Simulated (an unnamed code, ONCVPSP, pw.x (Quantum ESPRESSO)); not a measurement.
# From atom to crystal: ONCV potential for N (Z = 7)

- Element: nitrogen (N)
- Generator: ONCVPSP 4.0.1.1 (patched build)
- Type: optimised norm-conserving Vanderbilt (ONCV)
- Functional: PBE
- Relativity: scalar-relativistic
- Frozen core: [He]
- Valence charge: 5
- Reference configuration: 2s2 2p1.5 (charge +1.5)
- Partial waves: 2s: rc 0.90 bohr, ncon 4, nbas 7, qcut 8.1 1/bohr, local; 2p: rc 1.20 bohr, ncon 4, nbas 8, qcut 13.4 1/bohr, 2 projectors, debl 6 Ha; d scattering state at 0.12 Ha: rc 1.25 bohr, ncon 3, nbas 7, qcut 6.7 1/bohr, 2 projectors, debl 2.9 Ha
- Local potential: the s channel
- Core correction: Teter function fitted to the true core (icmod 2), fcfact 0.15

Atomic tests: cutoffs needed: 47 Ha and 71 Ha (the cutoffs (Ha) at which the residual kinetic energy of the hardest occupied pseudo-wave falls to 1 and 0.1 mHa per electron); ghost test: no bound ghost flagged; no localised positive-energy state flagged; largest excitation error: +32 meV (all-electron minus pseudo) for 2s1 2p4, out of 4 test configurations.

Crystal test: bcc N in pw.x 7.5, no spin, 18³ k-points, Fermi–Dirac smearing 0.01 Ry, cutoffs 165/660 Ry. The reference is all-electron LAPW (unnamed code) with the same functional, mesh and smearing; V0 and B0 come from Birch–Murnaghan fits to the pressures at five volumes. Errors are pseudo minus all-electron; Δ is the rms difference of the E(V) curves that follow from these fits, minima aligned, over ±6 % about the mean V0. Mesh and smearing are coarse, so the numbers serve the comparison and aren't converged zero-temperature values; the lattice is a test structure that the element need not adopt. Spin polarisation is left out.

All-electron: a0 = 2.438 Å (V0 = 7.24 Å³/atom), B0 = 184.8 GPa.

**Question.** How far does the potential miss the all-electron equation of state?

**Answer.** mean pressure error (GPa): -0.39; a0 (Å): 2.436; a0 error (%): -0.07; B0 error (%): +0.2; Δ (meV/atom): 0.6.

```json
{"V (Å³/atom)": "6.885", "P all-electron (GPa)": "10.40", "P pseudo (GPa)": "9.94"}
{"V (Å³/atom)": "7.066", "P all-electron (GPa)": "4.82", "P pseudo (GPa)": "4.40"}
{"V (Å³/atom)": "7.247", "P all-electron (GPa)": "-0.09", "P pseudo (GPa)": "-0.48"}
{"V (Å³/atom)": "7.428", "P all-electron (GPa)": "-4.43", "P pseudo (GPa)": "-4.79"}
{"V (Å³/atom)": "7.609", "P all-electron (GPa)": "-8.24", "P pseudo (GPa)": "-8.58"}
```

**Question.** At the middle volume, how do free energy and pressure move when the wave cutoff is lowered (ecutrho kept at four times it)?

**Answer.**

```csv
cutoff (Ry),shift of F (meV/atom),shift of P (GPa)
74,+262.7,-21.79
99,+35.5,-4.15
132,+1.8,-0.39
```

The run at the middle volume (195 k-points, 9 iterations) took about 81 s on one core of a shared host (Neoverse-N1, 64 threads, 124 GiB, load 57).
